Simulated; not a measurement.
Input

```yaml
crystal:
  lattice:
    - [0.0, 2.0989402652, 2.0989402652]
    - [2.0989402652, 0.0, 2.0989402652]
    - [2.0989402652, 2.0989402652, 0.0]
  atoms:
    - { symbol: Au, position: [0.0, 0.0, 0.0] }
hamiltonian:
  xc: rpbe
  pseudopotentials:
    kind: paw_fr
    paw:
      Au: "pseudopotentials/Au.paw"
basis:
  ecutwfc: 420
  fft_grid_basis: typed
kpoints:
  mp_grid: { grid: [13, 13, 13], shift: [0, 0, 0] }
magnetization:
  noncollinear: true
  spin_orbit: true
scf:
  occupations: { method: fermi_dirac, width: 0.1 }
```

Terminal output

```
Engine: dft, aarch64-unknown-linux-gnu
Pseudopotentials: kind: paw_fr
Pseudopotential: Au, paw_fr, valence charge 19, recommended cutoff 420 eV (normal) 
Functional definition: RPBE
  parameter kappa = 0.804
  parameter beta = 0.06672455060314922
  exchange = rpbe_x(kappa = kappa, mu = beta*pi^2/3)
  correlation = pbe_c(beta = beta)
non-collinear run that drives no moment, with spin-orbit: no starting moment large enough to seed its density (crystal.atoms[].spin), no starting occupations that ask for one, no magnetisation constraint and no magnetic field, so the semilocal B_xc is pinned to zero
Crystal: 1 atoms, lattice volume = 18.494 Å³
Basis set: ecut = 420 eV, 339 PW (Γ)
Bands: 28, of which v1, the nominal top of the filled ones, is band 19 counted from 1 (18 counted from 0)
Symmetry: 48 space group operations + 48 with time reversal
Magnetic group: BNS 225.117 (UNI 1619), of the structure as read, at distance tolerance 2.6e-5 Å
k-points: 84 of 2197
Projection manifold: j_resolved (fully-relativistic pseudo-atomic orbitals)
Non-local potential: Au, projectors of the file, l = 0: 3, l = 1: 4, l = 2: 4, l = 3: 2
PAW form: soft (Blöchl's): semilocal exchange-correlation on the pseudo side does not see the compensation charge
PAW frozen core: Au, regenerated for the run's functional, and the local potential with it (the file was generated under x = pbe(κ = 0.804, μ = 0.2195149727645171), c = pbe(β = 0.06672455060314922))
PAW one-centre angular grid: Au, 590 points (default); XC on 64 Gauss nodes
Initial density: superposition of atomic densities (chi_scale 0.1, normalization cell)
Initial wavefunctions: pseudopotential atomic-orbital guess
Functional: x = rpbe, c = pbe(β = 0.06672455060314922)
SCF iter   1: F=—  HF=-13201.119287 eV  |F-HF|=—  |Δ(HF+E_count)|=         —  Δρ=6.12e-2  dr2=8.06e-1  dr2_m=0.00e0 (ungated)  ethr=3.10e-3  |M|=0.00e0 ∫|m|=0.00e0 μB  |m|>n=0.0e0 m-floor=0.0e0 τ_xc=0.0e0  β_m=0.30  ⟨swp⟩=7.4  Hψ=5730  notcnv=0  defer=36
SCF iter   2: F=—  HF=-13200.992334 eV  |F-HF|=—  |Δ(HF+E_count)|=   1.27e-1  Δρ=4.10e-2  dr2=3.63e-1  dr2_m=0.00e0 (ungated)  ethr=3.10e-3  |M|=0.00e0 ∫|m|=0.00e0 μB  |m|>n=0.0e0 m-floor=0.0e0 τ_xc=0.0e0  β_m=0.58  ⟨swp⟩=2.0  Hψ=1704  notcnv=0  defer=140
SCF iter   3: F=—  HF=-13200.896407 eV  |F-HF|=—  |Δ(HF+E_count)|=   9.59e-2  Δρ=6.54e-3  dr2=3.45e-3  dr2_m=0.00e0 (ungated)  ethr=1.91e-3  |M|=0.00e0 ∫|m|=0.00e0 μB  |m|>n=0.0e0 m-floor=0.0e0 τ_xc=0.0e0  β_m=0.78  ⟨swp⟩=2.0  Hψ=1751  notcnv=0  defer=214
SCF iter   4: F=—  HF=-13200.899375 eV  |F-HF|=—  |Δ(HF+E_count)|=   2.97e-3  Δρ=4.10e-4  dr2=1.32e-5  dr2_m=0.00e0 (ungated)  ethr=1.82e-5  |M|=0.00e0 ∫|m|=0.00e0 μB  |m|>n=0.0e0 m-floor=0.0e0 τ_xc=0.0e0  β_m=0.88  ⟨swp⟩=2.4  Hψ=1963  notcnv=0  defer=226
SCF iter   5: F=—  HF=-13200.899376 eV  |F-HF|=—  |Δ(HF+E_count)|=   1.51e-6  Δρ=2.15e-4  dr2=7.28e-6  dr2_m=0.00e0 (ungated)  ethr=6.93e-8  |M|=0.00e0 ∫|m|=0.00e0 μB  |m|>n=0.0e0 m-floor=0.0e0 τ_xc=0.0e0  β_m=0.86  ⟨swp⟩=2.0  Hψ=1874  notcnv=0  defer=226
SCF iter   6: F=—  HF=-13200.899375 eV  |F-HF|=—  |Δ(HF+E_count)|=   1.80e-6  Δρ=6.53e-5  dr2=6.58e-7  dr2_m=0.00e0 (ungated)  ethr=3.83e-8  |M|=0.00e0 ∫|m|=0.00e0 μB  |m|>n=0.0e0 m-floor=0.0e0 τ_xc=0.0e0  β_m=0.93  ⟨swp⟩=2.4  Hψ=1563  notcnv=0  defer=226
SCF iter   7: F=-13200.899374 eV  HF=-13200.899374 eV  |F-HF|=2.24e-8  |Δ(HF+E_count)|=   1.12e-7  Δρ=1.56e-5  dr2=3.60e-8  dr2_m=0.00e0 (ungated)  ethr=5.26e-10  |M|=0.00e0 ∫|m|=0.00e0 μB  |m|>n=0.0e0 m-floor=0.0e0 τ_xc=0.0e0  ⟨swp⟩=2.5  Hψ=2359  notcnv=0
SCF 1 converged in 7 iterations: F = -13200.899374 eV  dr2 = 3.60e-8
SCF converged after 7 iterations
Magnetization: |M| = 0.0000 μB,  M = (+0.0000, +0.0000, +0.0000) μB
Absolute magnetization: 0.0000 μB (∫|m|)
  site 0: m = (+0.0000, +0.0000, +0.0000) μB, |m| = 0.0000 μB  (R = 1.22 Å)
Free energy (F): -13200.899374 eV
Harris-Foulkes:  -13200.899374 eV  (|F-HF|=2.24e-8)
Internal energy: -13200.889010 eV  (E = F + TS)
E sigma→0 (E₀):  -13200.894192 eV
Entropy (-TS):   -0.010364 eV (-10.364 meV/atom)
Fermi energy:    18.739580 eV
--- Per-component energies (eV) ---
  E_band       = -246.354500
  E_kinetic    = 603.614675
  E_local      = -1818.065573  (includes V_loc(G=0)·N_el)
  E_nonlocal   = 60.351265
  E_hartree    = 768.705620
  E_xc         = -227.992164
  E_vxc        = -274.744594  (∫ρ·V_xc dr)
  E_paw        = -9748.719967  (= ΣΔE_a)
  E_vpaw       = -354.912377  (= ΣTr[D̂ρ^β])
  E_aug_tail   = 0.001334  (compensation charges beyond the density's cutoff)
  E_ewald      = -2838.737317
  E_core_change = -0.046883  (= ΣΔE_core)
  E_smearing   = -0.010364  (= −TS)
  E_closure    = -0.000000  (closes the sum)
  Σ components = -13200.899374   (vs F -13200.899374, Δ=0.00e0)
```

Cost: a run of the calculation behind this took 2.7 s of wall time on 4 threads (processor not recorded). The program was a development build.
